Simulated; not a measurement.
Theory: DFT PBE, scalar-relativistic, plane waves, PAW. Several structures of Sc3Mo were relaxed, and the powder pattern of one of them was computed from 10° to 70° in 2θ (λ = 1.5406 Å; lines under 1 % are left out).

Cu Kα1 powder pattern (kinematic, no thermal factors).
2θ (°) (relative intensity): 22.73 (30), 32.37 (45), 36.31 (52), 39.92 (100), 46.43 (5), 52.30 (7), 60.33 (10), 62.86 (49), 67.76 (12)

Task: Which structure gives it?
A.

Space group Fm-3m (No. 225). a = 6.897 Å, b = 6.897 Å, c = 6.897 Å, α = 90.00°, β = 90.00°, γ = 90.00°
```
atom  site  symmetry       x       y       z
  Sc    4b      m-3m  0.5000  0.0000  0.0000
  Sc    8c      -43m  0.2500  0.7500  0.7500
  Mo    4a      m-3m  0.0000  0.0000  0.0000
```

B.

Space group P6/mmm (No. 191). a = 5.853 Å, b = 5.853 Å, c = 2.751 Å, α = 90.00°, β = 90.00°, γ = 120.00°
```
atom  site  symmetry       x       y       z
  Sc    3f       mmm  0.5000  0.0000  0.0000
  Mo    1b     6/mmm  0.0000  0.0000  0.5000
```

C.

Space group Pm-3n (No. 223). a = 5.527 Å, b = 5.527 Å, c = 5.527 Å, α = 90.00°, β = 90.00°, γ = 90.00°
```
atom  site  symmetry       x       y       z
  Sc    6c     -4m.2  0.0000  0.5000  0.2500
  Mo    2a      m-3. 0.0000  0.0000  0.0000
```

Result: C. Its strongest line, at 2θ = 39.92°, has d = λ/(2 sin θ) = 2.257 Å and is the (2 1 1) reflection of the conventional Pm-3n cell with a = 5.527 Å. The others have their strongest lines at 36.8° (A); 35.4° (B).

The cells needn't be stable.
